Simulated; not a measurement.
Below is a relaxed structure of Al2BN. The cell was found from a structure generator's guess, not taken from experiment.

Theory: DFT PBE, scalar-relativistic, plane waves, PAW. Cutoff 420 eV, Γ-centred mesh, Gaussian smearing, no spin polarisation.

```cif
data_structure
_symmetry_space_group_name_H-M 'P 1'
_symmetry_Int_Tables_number 1
_cell_length_a 5.2296
_cell_length_b 5.2296
_cell_length_c 2.6575
_cell_angle_alpha 90.000
_cell_angle_beta 90.000
_cell_angle_gamma 120.000
_cell_volume 62.94
loop_
_atom_site_label
_atom_site_type_symbol
_atom_site_fract_x
_atom_site_fract_y
_atom_site_fract_z
_atom_site_occupancy
Al1 Al 0.33333 0.66667 0.00000 1
Al2 Al 0.66667 0.33333 0.00000 1
B1 B 0.00000 0.00000 0.50000 1
N1 N 0.00000 0.00000 0.00000 1
```

Formation energies are uncorrected and refer to the elements' standard structures at the same level (N₂ as a molecule).

Q: What space group does it have?

A: P6/mmm (No. 191). Conventional cell: a = 5.230 Å, c = 2.657 Å. Around Al lie 2 Al at 2.66 Å, 3 N at 3.02 Å, 3 Al at 3.02 Å and 6 B at 3.30 Å; B is surrounded by 2 N at 1.33 Å, 2 B at 2.66 Å and 12 Al at 3.30 Å; N has 2 B at 1.33 Å, 2 N at 2.66 Å and 6 Al at 3.02 Å.

Q: How far does it lie from the elements in energy?

A: +0.28 eV/atom. A positive value: parting into the elements would lower its energy.

Q: Is it a metal?

A: Yes, bands cross the Fermi level on the 12×12×18 mesh.

The last run used a 12×12×18 mesh (in the run's order of axes) for its 4-atom cell and Gaussian smearing of 0.10 eV. Symmetry constrained the relaxation, so the result can be a saddle point. Another cell of Al2BN relaxed alike, in P4/mmm, lies 283 meV/atom lower, so this cell isn't the stable form at this level.

Wall time of the runs with 4 atoms in the input, where recorded: PBE single point (3 runs), 1.3 to 6.6 s each; PBE cell relaxation (4 runs), 6.5 to 65 s each. They ran on one thread of Arm Neoverse V1. Launch command: `dft run input.yaml --threads 1 --pin off --max-ram 2560MiB --backend cpu --events-out ev --progress --plain --runs-dir out`. Each time covers all that its run computed. The hosts were shared, and the program was a development build.
